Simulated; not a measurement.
Theory: DFT PBE, scalar-relativistic, plane waves, PAW, and for the lanthanide a 4f-in-core norm-conserving potential. All cells share a 690 eV cutoff and Γ-centred k meshes spaced at most about 0.3 Å⁻¹ (about 0.25 or finer for metals, 2π included). No spin polarisation.

These are static total energies at zero pressure.

Two forms of Ho3PRu were relaxed alike.

A. Space group Pm-3m (No. 221), cubic, a = 5.111 Å. Ho is surrounded by 2 P at 2.56 Å, 4 Ru at 3.61 Å and 8 Ho at 3.61 Å; around P lie 6 Ho at 2.56 Å; around Ru lie 12 Ho at 3.61 Å.

B. Space group Pm-3m (No. 221), cubic, a = 5.167 Å. Around Ho lie 2 Ru at 2.58 Å, 4 P at 3.65 Å and 8 Ho at 3.65 Å; P is surrounded by 12 Ho at 3.65 Å; Ru has 6 Ho at 2.58 Å.

Question: Which placement of the atoms is lower in energy, and by how much?

Answer: B is lower, by 63 meV/atom. The two share one framework of sites and differ in which element sits where. A has the antiperovskite type, space group Pm-3m (No. 221), 26.7 Å³/atom and no gap on its mesh; B has the antiperovskite type, space group Pm-3m (No. 221), 27.6 Å³/atom and no gap. Counting Ho or Ru atoms around P (for each partner element, those within 1.25 times its shortest distance or 1.15 times the sum of covalent radii, where it is the nearest in units of that sum or under 1.3; the shortest distance is added where it exceeds 1.18 times the sum of covalent radii), A has P 6 and B has P 12 from 3.7 Å. The lower one is the more open, so pressure narrows the difference. Both come from invented guesses.

Cells relaxed within their symmetry can be saddle points.

The lanthanide is trivalent by construction, without f bands, f moments or other valences.
